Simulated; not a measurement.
# RaF2 (CdI2 type): other levels of theory at one geometry

The task here is to estimate one member of a computed series from the others.

Method: DFT at several levels, plane waves, PAW.

8 further runs of the same task are left out: 1 that didn't finish, 7 set aside as unsound or not needed.

**The starting structure**

Symmetry: P-3m1, No. 164, trigonal system. Conventional cell: a = 4.357 Å, b = 4.357 Å, c = 6.521 Å, α = 90.00°, β = 90.00°, γ = 120.00°. Ra (site symmetry -3m) is surrounded by 6 F at 2.70 Å. F (site symmetry 3m) is surrounded by 3 Ra at 2.70 Å.

As a file:

```xyz
3
Lattice="4.3572 0.0000 0.0000 -2.1786 3.7734 0.0000 0.0000 0.0000 6.5211" Properties=species:S:1:pos:R:3 pbc="T T T"
Ra    0.0000    0.0000    0.0000
F     0.0000    2.5156    0.9837
F     2.1786    1.2578    5.5374
```

This cell comes from an earlier session at PBE: 35.739 Å³/atom at -0.01 GPa, on a 6×6×4 mesh, gap on the mesh 5.19 eV.

Levels to run: PBE+SOC; r²SCAN; PBEsol; LDA. Hardware: 2 threads of Arm Neoverse N1, shared host.

Set-up of the first run:

Contents of input.yaml:

```yaml
crystal:
  lattice:
    - [4.3571929917, 0.0, 0.0]
    - [-2.1785964958, 3.77343982, 0.0]
    - [0.0, 0.0, 6.5211048177]
  atoms:
    - { symbol: Ra, position: [0.0, 0.0, 0.0] }
    - { symbol: F, position: [0.3333333333, 0.6666666667, 0.1508430814] }
    - { symbol: F, position: [0.6666666667, 0.3333333333, 0.8491569186] }
basis:
  ecutwfc: 600
  ecutrho_ratio: 5
kpoints:
  mp_grid: { grid: [6, 6, 4] }
hamiltonian:
  xc: pbe
scf:
  occupations: { method: gaussian, width: 0.05 }
output:
  forces: true
  stress: true
  eigenvalues: true
  populations: true
  dos: { projected: true, de: 0.02 }
  write_density: true
  write_potential: true
  elf: true
  volumetric_format: npy
magnetization:
  noncollinear: true
  spin_orbit: true
```

Launch:

```bash
$ dft run input.yaml --threads 2 --pin off --max-ram 3072MiB --backend cpu --events-out ev --progress --plain --runs-dir out
```

Among the steps run: PBE+SOC; r²SCAN; PBEsol; LDA.

One of the session's tables, all rows but one given; the rest of the session is left out.

| level | gap on the mesh (eV) | pressure (GPa) |
| --- | --- | --- |
| PBE | 5.19 | 0.0 |
| LDA | 5.19 | -2.6 |
| PBEsol | 5.31 | -1.3 |
| PBE+SOC | 5.00 | -0.1 |
| r²SCAN | ? | ? |

Q: Estimate the row for r²SCAN from the others.

**Answer.** gap on the mesh (eV): 5.97; pressure (GPa): -0.5. In the column «gap on the mesh (eV)» it is the highest.

The pressure runs from -2.6 GPa (LDA) to 0.0 GPa (PBE); a negative pressure means that level wants a smaller cell, a positive one a larger cell. The gap is widest with r²SCAN (5.97 eV) and narrowest with PBE+SOC (5.00 eV). Total energies of different levels have different zeros and can't be compared.

Limits of these values: Warnings in the runs' records: xc potential rough in thin density.
